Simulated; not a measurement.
Energy ranking of Al₃As structures

Theory: DFT PBE, scalar-relativistic, plane waves, PAW. Settings: cutoff 420 eV, Γ-centred meshes spaced at most about 0.3 Å⁻¹, and about 0.25 Å⁻¹ or finer for metals (2π included), Gaussian smearing. No spin polarisation.

Energies over the elements count from the elements' standard structures at the same level, with no fitted energy shifts.

Temperature and zero-point effects are left out. Larger cells and other orderings weren't all tried, so the list isn't exhaustive. For metals, differences of a few meV/atom aren't resolved. The reference form of As is held partly by dispersion forces, which this level lacks.

Invented guesses were relaxed alike, and ends that match in structure were merged. ΔE counts from the first row. Coordination counts Al atoms around As (those within 1.25 times the shortest such distance or 1.15 times the sum of covalent radii; a plus sign parts nearer from farther groups; the shortest distance is added where it is long for a bond). The ends were matched against large subsets of the Crystallography Open Database and the Materials Project, so a missing match doesn't prove that a structure is unreported.

| # | reached from | type and space group | atoms | Å³/atom | coordination | ΔE (meV/atom) | gap on mesh (eV) | in databases |
| --- | --- | --- | --- | --- | --- | --- | --- | --- |
| 1 | anti-AlF3 type (R-3c) | R-3c (No. 167) | 8 | 19.0 | As 6 | 0 | 0.00 | no match |
| 2 | Ni3Mo type (Pmmn) | Pmmn (No. 59) | 8 | 17.6 | As 12 | 34 | 0.00 | no match |
| 3 | TePd3 type (I4/mmm) | TiAl3 (D0_22), I4/mmm (No. 139) | 4 | 17.4 | As 12 from 2.9 Å | 51 | 0.00 | no match |
| 4 | MnCo3 type (Pm-3m) | Cu3Au (L1_2), Pm-3m (No. 221) | 4 | 17.6 | As 12 from 2.9 Å | 55 | 0.00 | no match |
| 5 | Co3Si type (P6_3/mmc) | Ni3Sn (D0_19), P6_3/mmc (No. 194) | 8 | 17.6 | As 12 from 2.9 Å | 56 | 0.00 | no match |
| 6 | Mn3Ge type (Fm-3m) | BiF3 (D0_3), Fm-3m (No. 225) | 4 | 17.8 | As 8+6 from 2.8 Å | 119 | 0.00 | no match |
| 7 | A15 type (Pm-3n) | A15, Pm-3n (No. 223) | 8 | 17.8 | As 12 from 2.9 Å | 125 | 0.00 | no match |
| 8 | random cell | P4/mmm (No. 123) | 4 | 20.1 | As 2 | 205 | 0.00 | no match |
| 9 | Na3As type (P6_3/mmc) | Na3As, P6_3/mmc (No. 194) | 8 | 19.0 | As 5+6 | 212 | 0.00 | no match |
| 10 | Li3N type (P6/mmm) | Li3N, P6/mmm (No. 191) | 4 | 24.8 | As 2+6 | 553 | 0.00 | no match |

The lowest: Space group R-3c (No. 167), trigonal, a = 6.239 Å, c = 13.541 Å. Around Al lie 2 As at 2.62 Å, 4 Al at 2.75–2.89 Å and 4 Al at 3.27 Å; As has 6 Al at 2.62 Å. Its energy over the elements is +0.06 eV/atom. It can't be a ground state, since the elements alone are lower. An observed structure of this formula, if there is one, may be missing.

```xyz
8
Lattice="3.1193 1.8009 4.5136 -3.1193 1.8009 4.5136 0.0000 -3.6018 4.5136" Properties=species:S:1:pos:R:3 pbc="T T T"
Al   -1.5312   -1.8009    5.6421
Al    2.3252   -0.4256    5.6421
Al   -0.7940    2.2265    5.6421
Al    1.5312    1.8009    7.8989
Al   -2.3252    0.4256    7.8989
Al    0.7940   -2.2265    7.8989
As    0.0000    0.0000    6.7705
As    0.0000    0.0000    0.0000
```

The second: Space group Pmmn (No. 59), orthorhombic, a = 4.767 Å, b = 5.887 Å, c = 5.020 Å. Around Al on a site of symmetry m lie 1 As at 2.76 Å, 8 Al at 2.78–3.03 Å and 3 As at 3.05–3.11 Å; around Al on a site of symmetry mm2 lie 2 As at 2.75 Å, 2 Al at 2.78 Å, 2 As at 2.96 Å and 6 Al at 2.97–3.00 Å; As has 4 Al at 2.75–2.76 Å and 8 Al at 2.96–3.11 Å. Counting Al atoms around As, the first has As 6 and the second has As 12. Cells relaxed within their symmetry can be saddle points. Some candidate types were left out of the draw beforehand, so a known form may be missing.

None of the Al₃As structures found is a plausible ground state: even the best lies above the elements. The real competitor is more demanding still, since zinc-blende AlAs is a strongly bound compound and a mixture of it with Al metal should lie well below every entry.

The composition explains this. Three Al atoms bring far more valence electrons than As needs to fill its octet, and the surplus must go into Al–Al bonding or antibonding states, in line with the absence of a gap throughout. In the lowest structure As has six Al neighbours at 2.62 Å, longer than the tetrahedral bond in AlAs, which suggests delocalised, electron-poor bonding per contact, alongside Al–Al distances close to those in the metal. This compromise probably beats close packing, where As has twelve more distant neighbours. Coordination number alone doesn't set the order, however: the A15 structure also has twelve but lies well above the other twelve-coordinate entries, whose types at 51 to 56 meV/atom are practically degenerate.
